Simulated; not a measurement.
Input, command and steps of a relaxation.

```yaml
crystal:
  lattice:
    - [3.7951942713, 0.0, 0.0]
    - [0.0, 3.7951942713, 0.0]
    - [0.0, 0.0, 3.7951942713]
  atoms:
    - { symbol: V, position: [0.0, 0.5, 0.5] }
    - { symbol: V, position: [0.5, 0.0, 0.5] }
    - { symbol: V, position: [0.5, 0.5, 0.0] }
    - { symbol: P, position: [0.0, 0.0, 0.0] }
basis:
  ecutwfc: 420
kpoints:
  mp_grid: { grid: [4, 4, 4] }
hamiltonian:
  xc: pbe
scf:
  occupations: { method: gaussian, width: 0.1 }
  lower_state_search: "off"
output:
  forces: true
  stress: true
  eigenvalues: true
relax:
  adjacent_minimum: "off"
  f_tol: 0.04
  max_steps: 70
  cell: { stress_tol: 0.4 }
```

```bash
dft run input.yaml --threads 1 --pin off --max-ram 2560MiB --backend cpu --events-out ev --progress --plain --runs-dir out
```

Computed with DFT PBE, scalar-relativistic, plane waves, PAW.

Of 4 frames 4 are shown, positions in Å and forces in eV/Å; the SCF threshold varies from step to step. Steps run on the plane waves of an earlier cell, with a Pulay correction in the pressure. The basis is chosen afresh for the last frame, the zero of the energies, and at times for earlier ones too; energy and pressure step there, also at an unchanged geometry.

```xyz
4
Lattice="3.7952 0.0000 0.0000 0.0000 3.7952 0.0000 0.0000 0.0000 3.7952" Properties=species:S:1:pos:R:3:forces:R:3 pbc="T T T" step=1 free_energy_over_end_meV_per_atom=49.20 pressure_GPa=-13.81
V     0.0000    1.8976    1.8976    0.0000    0.0000    0.0000
V     1.8976    0.0000    1.8976    0.0000    0.0000    0.0000
V     1.8976    1.8976    0.0000    0.0000    0.0000    0.0000
P     0.0000    0.0000    0.0000    0.0000    0.0000    0.0000
4
Lattice="3.6775 0.0000 0.0000 0.0000 3.6775 0.0000 0.0000 0.0000 3.6775" Properties=species:S:1:pos:R:3:forces:R:3 pbc="T T T" step=2 free_energy_over_end_meV_per_atom=0.87 pressure_GPa=2.80
V     0.0000    1.8387    1.8387    0.0000    0.0000    0.0000
V     1.8387    0.0000    1.8387    0.0000    0.0000    0.0000
V     1.8387    1.8387    0.0000    0.0000    0.0000    0.0000
P     0.0000    0.0000    0.0000    0.0000    0.0000    0.0000
4
Lattice="3.6963 0.0000 0.0000 0.0000 3.6963 0.0000 0.0000 0.0000 3.6963" Properties=species:S:1:pos:R:3:forces:R:3 pbc="T T T" step=3 free_energy_over_end_meV_per_atom=-0.47 pressure_GPa=-0.38
V     0.0000    1.8481    1.8481    0.0000    0.0000    0.0000
V     1.8481    0.0000    1.8481    0.0000    0.0000    0.0000
V     1.8481    1.8481    0.0000    0.0000    0.0000    0.0000
P     0.0000    0.0000    0.0000    0.0000    0.0000    0.0000
4
Lattice="3.6963 0.0000 0.0000 0.0000 3.6963 0.0000 0.0000 0.0000 3.6963" Properties=species:S:1:pos:R:3:forces:R:3 pbc="T T T" step=4 free_energy_over_end_meV_per_atom=0.00 pressure_GPa=-0.36
V     0.0000    1.8481    1.8481    0.0000    0.0000    0.0000
V     1.8481    0.0000    1.8481    0.0000    0.0000    0.0000
V     1.8481    1.8481    0.0000    0.0000    0.0000    0.0000
P     0.0000    0.0000    0.0000    0.0000    0.0000    0.0000
```

The start puts this composition into another compound's structure type, which needn't suit it. At the end the space group is Pm-3m (tolerance 0.05 Å).

The run took 5.3 s on 1 thread of Intel(R) Xeon(R) Platinum 8259CL CPU @ 2.50GHz (Skylake/Cascade Lake), on a shared host, peak memory 0.38 GiB.

The k mesh is coarse.